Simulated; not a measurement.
**Energy ranking of Ga₂Te₃Pd structures**

All numbers below come from DFT PBE, scalar-relativistic, plane waves, PAW. All cells share a 420 eV cutoff and Γ-centred k meshes spaced at most about 0.3 Å⁻¹ (about 0.25 or finer for metals, 2π included). No spin polarisation.

The zero of energy is the elements' standard structures at the same level; no fitted shifts are applied.

All energies are static (0 K, no zero-point motion). Larger cells and other orderings weren't all tried, so the list isn't exhaustive. These runs have no spin–orbit coupling, which can matter for Te. The reference form of Te is held partly by dispersion forces, which this level lacks.

Invented guesses were relaxed alike, and ends that match in structure were merged. ΔE counts from the first row. Coordination counts Te atoms around Ga and Pd (those within 1.25 times the shortest such distance or 1.15 times the sum of covalent radii, 1.27 where that leaves under three; the shortest distance is added where it exceeds 1.18 times the sum of covalent radii; a slash parts the counts of unlike sites). The ends were matched against large subsets of the Crystallography Open Database and the Materials Project, so a missing match doesn't prove that a structure is unreported.

| # | reached from | type and space group | atoms | Å³/atom | coordination | ΔE (meV/atom) | gap on mesh (eV) | in databases |
| --- | --- | --- | --- | --- | --- | --- | --- | --- |
| 1 | Dy2Al3Cu type (R-3m) | R-3m (No. 166) | 6 | 27.6 | Ga 3, Pd 6 | 0 | 0.00 | no match |
| 2 | random cell | P-6m2 (No. 187) | 6 | 29.4 | Ga 6/6 from 3.6 Å, Pd 6 | 90 | 0.00 | no match |
| 3 | HoB2Ru3 type (P6/mmm) | P6/mmm (No. 191) | 6 | 30.1 | Ga 6, Pd 12 from 4.2 Å | 518 | 0.00 | no match |

The lowest: Space group R-3m (No. 166), trigonal, a = 7.668 Å, c = 9.753 Å. Ga is surrounded by 1 Ga at 2.79 Å, 3 Te at 2.89 Å and 1 Pd at 3.48 Å; Te has 2 Pd at 2.75 Å and 2 Ga at 2.89 Å; around Pd lie 6 Te at 2.75 Å and 2 Ga at 3.48 Å. Its energy over the elements is −0.04 eV/atom. Whether it is stable depends on the other phases of the system, which aren't compared here. An observed structure of this formula, if there is one, may be missing.

```cif
data_structure
_symmetry_space_group_name_H-M 'P 1'
_symmetry_Int_Tables_number 1
_cell_length_a 5.4926
_cell_length_b 5.4926
_cell_length_c 5.4926
_cell_angle_alpha 88.540
_cell_angle_beta 88.540
_cell_angle_gamma 88.540
_cell_volume 165.54
loop_
_atom_site_label
_atom_site_type_symbol
_atom_site_fract_x
_atom_site_fract_y
_atom_site_fract_z
_atom_site_occupancy
Ga1 Ga 0.64304 0.64304 0.64304 1
Ga2 Ga 0.35696 0.35696 0.35696 1
Te1 Te 0.00000 0.50000 0.00000 1
Te2 Te 0.50000 0.00000 0.00000 1
Te3 Te 0.00000 0.00000 0.50000 1
Pd1 Pd 0.00000 0.00000 0.00000 1
```

The second: Space group P-6m2 (No. 187), hexagonal, a = 7.204 Å, c = 3.920 Å. Ga on its first site is surrounded by 6 Te at 3.60 Å and 2 Ga at 3.92 Å; Ga on its second site has 6 Te at 2.93 Å; around Te lie 2 Pd at 2.78 Å, 2 Ga at 2.93 Å, 2 Te at 3.42 Å and 2 Ga at 3.60 Å; Pd has 6 Te at 2.78 Å. Counting Te atoms around Ga and Pd, the first has Ga 3, Pd 6 and the second has Ga 6/6 from 3.6 Å, Pd 6. Cells relaxed within their symmetry can be saddle points.

```
Ga Te Pd
1.0
     7.20431    0.00000    0.00000
    -3.60216    6.23912    0.00000
     0.00000    0.00000    3.91992
Ga Te Pd
2 3 1
Cartesian
  3.6022 2.0797 0.0000
  0.0000 4.1594 1.9600
  -1.8916 5.2515 0.0000
  0.0000 1.9752 0.0000
  1.8916 5.2515 0.0000
  0.0000 0.0000 1.9600
```

Some structure types and database cells were kept out of the candidates from the start, so a known form may be missing.
